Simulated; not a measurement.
# Molecular dynamics of YB₆ (CaB6-type structure)

Computed with an electronic-structure code (plane waves, PAW, 420 eV cutoff): PBE, scalar-relativistic, no spin polarisation, 4×4×4 k-mesh, Gaussian smearing of 0.05 eV. The datasets are the program's generated set soft_2.

The compound is reported in the structure type of the start.

A 1×1×1 supercell of the relaxed crystal (7 atoms) starts from its ideal positions with Maxwell–Boltzmann velocities for 150 K; NVT with a Langevin thermostat, time step 1.5 fs.

```yaml
crystal:
  lattice:
    - [4.098095932, 0.0, 0.0]
    - [0.0, 4.098095932, 0.0]
    - [0.0, 0.0, 4.098095932]
  atoms:
    - { symbol: "Y", position: [0.0, 0.0, 0.0] }
    - { symbol: B, position: [0.1990036273, 0.5, 0.5] }
    - { symbol: B, position: [0.8009963727, 0.5, 0.5] }
    - { symbol: B, position: [0.5, 0.5, 0.1990036273] }
    - { symbol: B, position: [0.5, 0.5, 0.8009963727] }
    - { symbol: B, position: [0.5, 0.1990036273, 0.5] }
    - { symbol: B, position: [0.5, 0.8009963727, 0.5] }
basis:
  ecutwfc: 420
  ecutrho_ratio: 4
kpoints:
  mp_grid: { grid: [4, 4, 4] }
hamiltonian:
  xc: pbe
scf:
  occupations: { method: gaussian, width: 0.05 }
output:
  forces: true
  stress: true
  eigenvalues: true
md:
  timestep: 1.5
  n_steps: 20
  ensemble: nvt_langevin
  temperature: 150
  initial_velocities: maxwell_boltzmann
  seed: 84022
```

Launched as:
```sh
dft run input.yaml --threads 8 --pin off --max-ram 12288MiB --backend cpu --events-out ev --progress --plain --runs-dir out
```

**Question.** How do temperature, potential energy and pressure develop over the first steps?

**Answer.** Kinetic energy flows into the lattice: the temperature goes from 129 K to a minimum of 43 K at 9 fs and stands at 92 K after 30 fs, with the potential energy 12 meV/atom over the start. Starting from the bottom of their wells, the modes swing together and trade kinetic for potential energy, and the thermostat adds or takes energy besides: kinetic plus potential energy has changed by 7 meV/atom at the last step. On so few atoms its random kicks make the temperature jump from step to step. The run is far too short for thermal averages. The temperature counts 3N degrees of freedom, and the pressure holds the kinetic part.

| t (fs) | T (K) | E_pot − E_pot(0) (meV/atom) | P (GPa) | rms shift (Å) |
| --- | --- | --- | --- | --- |
| 0.0 | 129 | 0.0 | 0.47 | 0.000 |
| 1.5 | 138 | 1.1 | 0.51 | 0.008 |
| 3.0 | 100 | 4.0 | 0.53 | 0.016 |
| 4.5 | 67 | 7.6 | 0.57 | 0.022 |
| 6.0 | 51 | 10.7 | 0.64 | 0.027 |
| 7.5 | 44 | 12.5 | 0.71 | 0.031 |
| 9.0 | 43 | 12.8 | 0.75 | 0.033 |
| 10.5 | 57 | 11.7 | 0.76 | 0.034 |
| 12.0 | 70 | 9.7 | 0.74 | 0.034 |
| 13.5 | 89 | 8.0 | 0.69 | 0.033 |
| 15.0 | 90 | 7.9 | 0.64 | 0.033 |
| 16.5 | 108 | 9.0 | 0.65 | 0.034 |
| 18.0 | 104 | 10.9 | 0.66 | 0.036 |
| 19.5 | 102 | 12.7 | 0.67 | 0.038 |
| 21.0 | 74 | 13.5 | 0.64 | 0.039 |
| 22.5 | 78 | 13.3 | 0.64 | 0.041 |
| 24.0 | 84 | 12.5 | 0.62 | 0.042 |
| 25.5 | 114 | 11.4 | 0.66 | 0.043 |
| 27.0 | 106 | 10.8 | 0.66 | 0.045 |
| 28.5 | 97 | 10.7 | 0.67 | 0.047 |
| 30.0 | 92 | 11.7 | 0.72 | 0.049 |

Positions (Å) and forces (eV/Å) at t = 18.0 fs:

```xyz
7
Lattice="4.098 0.000 0.000 0.000 4.098 0.000 0.000 0.000 4.098" Properties=species:S:1:pos:R:3:forces:R:3 pbc="T T T"
Y     0.007    0.009    0.007   -0.024   -0.050   -0.038
B     0.823    2.044    2.026   -0.769    0.090    0.154
B     3.255    2.043    2.001    0.888   -0.125    0.506
B     2.033    2.038    0.791    0.043    0.009    1.045
B     2.040    2.012    3.300    0.012    0.314   -1.487
B     2.021    0.810    2.040    0.353   -0.235    0.108
B     2.073    3.271    2.074   -0.503   -0.003   -0.286
```

It ran for 15 s on 8 threads of Arm Neoverse V2, on a shared host, peak memory 0.44 GiB.

The cell is a metal with an odd number of electrons, and spin polarisation wasn't tried. The k-mesh is coarse, so small energy differences aren't converged.
